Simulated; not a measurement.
**NiGe3, before and after**

The cell of NiGe3 is invented: species swapped into a database cell of Co3H (P6_3/mmc, No. 194), with Ge on the Co sites and Ni on the H sites. The dimensions are guesses.

start.cif

```cif
data_structure
_symmetry_space_group_name_H-M 'P 1'
_symmetry_Int_Tables_number 1
_cell_length_a 3.0240
_cell_length_b 3.0240
_cell_length_c 14.5501
_cell_angle_alpha 90.000
_cell_angle_beta 90.000
_cell_angle_gamma 120.000
_cell_volume 115.23
loop_
_atom_site_label
_atom_site_type_symbol
_atom_site_fract_x
_atom_site_fract_y
_atom_site_fract_z
_atom_site_occupancy
Ni1 Ni 0.00000 0.00000 0.00000 1
Ni2 Ni 0.00000 0.00000 0.50000 1
Ge1 Ge 0.33333 0.66667 0.08889 1
Ge2 Ge 0.66667 0.33333 0.58889 1
Ge3 Ge 0.33333 0.66667 0.41111 1
Ge4 Ge 0.66667 0.33333 0.91111 1
Ge5 Ge 0.33333 0.66667 0.75000 1
Ge6 Ge 0.66667 0.33333 0.25000 1
```

Computed with DFT PBE, scalar-relativistic, plane waves, PAW. Cutoff 420 eV, Gaussian smearing, Γ-centred meshes. Cell and atoms relax first on a coarse mesh, the cell is then made exact in the group found at 0.06 to 0.08 Å, and last on a converged mesh; the steps can't lower the symmetry of their start. Collinear spin, starting moments Ni 2.0 (×2) μB; the moments died out early, so the last step has no spin.

end.cif

```cif
data_structure
_symmetry_space_group_name_H-M 'P 1'
_symmetry_Int_Tables_number 1
_cell_length_a 3.1427
_cell_length_b 3.1427
_cell_length_c 15.4869
_cell_angle_alpha 90.000
_cell_angle_beta 90.000
_cell_angle_gamma 120.000
_cell_volume 132.46
loop_
_atom_site_label
_atom_site_type_symbol
_atom_site_fract_x
_atom_site_fract_y
_atom_site_fract_z
_atom_site_occupancy
Ni1 Ni 0.00000 0.00000 0.00000 1
Ni2 Ni 0.00000 0.00000 0.50000 1
Ge1 Ge 0.33333 0.66667 0.10524 1
Ge2 Ge 0.66667 0.33333 0.60524 1
Ge3 Ge 0.33333 0.66667 0.39476 1
Ge4 Ge 0.66667 0.33333 0.89476 1
Ge5 Ge 0.33333 0.66667 0.75000 1
Ge6 Ge 0.66667 0.33333 0.25000 1
```

The symmetry stays P6_3/mmc (No. 194). The volume per atom grows by 15.0 %, from 14.4 to 16.6 Å³. The shortest distance goes from 2.17 Å (Ni–Ge) to 2.44 Å (Ni–Ge).

For NiGe3, the volume per atom is 16.56 Å³ and the density is 6.93 g/cm³. The formation energy is +0.10 eV/atom and the gap on the 12×12×2 mesh of the 8-atom cell is 0 eV (a metal).

Formation energies are uncorrected and refer to the elements' standard structures at the same level. It can't be a ground state, since the elements alone are lower.

The last run used Gaussian smearing of 0.10 eV. Trial moments died out on the coarse mesh, so the last step has no spin; another magnetic start might hold. A later test with randomly moved atoms came back to the same energy, though modes that don't fit the test's cell weren't probed. Another cell of the same search, in P4/mmm, lies 89 meV/atom lower, so this cell isn't the stable form at this level.

Timing: 3 of the runs behind this (PBE cell relaxation; inputs of 4 to 8 atoms) took 91 s to 1.8 min of wall time each, on one thread of Intel Xeon Platinum 8259CL (Skylake/Cascade Lake). Launch command: `dft run input.yaml --threads 1 --pin off --max-ram 2560MiB --backend cpu --events-out ev --progress --plain --runs-dir out`. The hosts were shared, so the times are rough. The program was a development build.
